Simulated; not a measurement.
Theory: DFT PBE, scalar-relativistic, plane waves, PAW. The screen uses 420 eV, coarse Γ-centred meshes (up to 0.6 Å⁻¹ on the start cell), Gaussian smearing of 0.2 eV, tolerances of 0.08 eV/Å and 0.8 GPa and 16 steps at most, with the symmetry of each start kept. No spin polarisation. Energies are free energies per atom, good to about 0.1 eV/atom between metallic cells, end volumes are rough, and groups of ends are read at 0.1 Å.

Two unrelaxed guesses for CdTe6:

A.

```cif
data_structure
_symmetry_space_group_name_H-M 'P-31m'
_symmetry_Int_Tables_number 162
_cell_length_a 6.5885
_cell_length_b 6.5885
_cell_length_c 6.0469
_cell_angle_alpha 90.000
_cell_angle_beta 90.000
_cell_angle_gamma 120.000
_cell_volume 227.32
loop_
_atom_site_label
_atom_site_type_symbol
_atom_site_symmetry_multiplicity
_atom_site_Wyckoff_symbol
_atom_site_fract_x
_atom_site_fract_y
_atom_site_fract_z
_atom_site_occupancy
Cd1 Cd 1 b 0.00000 0.00000 0.50000 1
Te1 Te 6 k 0.30361 0.30361 0.26629 1
```

B.

```cif
data_structure
_symmetry_space_group_name_H-M 'P-31m'
_symmetry_Int_Tables_number 162
_cell_length_a 6.9107
_cell_length_b 6.9107
_cell_length_c 6.3854
_cell_angle_alpha 90.000
_cell_angle_beta 90.000
_cell_angle_gamma 120.000
_cell_volume 264.10
loop_
_atom_site_label
_atom_site_type_symbol
_atom_site_symmetry_multiplicity
_atom_site_Wyckoff_symbol
_atom_site_fract_x
_atom_site_fract_y
_atom_site_fract_z
_atom_site_occupancy
Cd1 Cd 1 a 0.00000 0.00000 0.00000 1
Te1 Te 6 k 0.33300 0.00000 0.25000 1
```

Problem. Does the order of the two change on relaxation?

Solution. As given, B is lower by 0.51 eV/atom. Relaxed, both fall into the same structure. A goes from P-31m at 32.5 Å³/atom to P-31m at 31.8 Å³/atom and gains 1.02 eV/atom. B goes from P-31m at 37.7 Å³/atom to P-31m at 31.9 Å³/atom and gains 0.50 eV/atom. The closest pair in A goes from Cd–Te at 2.45 Å to Te–Te at 3.00 Å. The closest pair in B goes from Cd–Te at 2.80 Å to Te–Te at 3.01 Å. At the end, in A: Cd has 6 Te at 3.21 Å and 6 Te at 3.99 Å; around Te lie 2 Te at 3.00–3.16 Å, 1 Cd at 3.21 Å, 4 Te at 3.38 Å and 1 Cd at 3.99 Å. The lowest end among all the guesses of this search lies 0.26 eV/atom under the better of the two.

These runs have no spin–orbit coupling, which can matter for Te.

Of two of the runs behind this (PBE cell relaxation; inputs of 7 atoms), the shorter took 81 s of wall time and the longer 82 s, on one thread of Intel Xeon Platinum 8375C (Ice Lake). Launch command: `dft run input.yaml --threads 1 --pin off --max-ram 2560MiB --backend cpu --events-out ev --progress --plain --runs-dir out`. The hosts were shared, so the times are rough. The program was a development build.
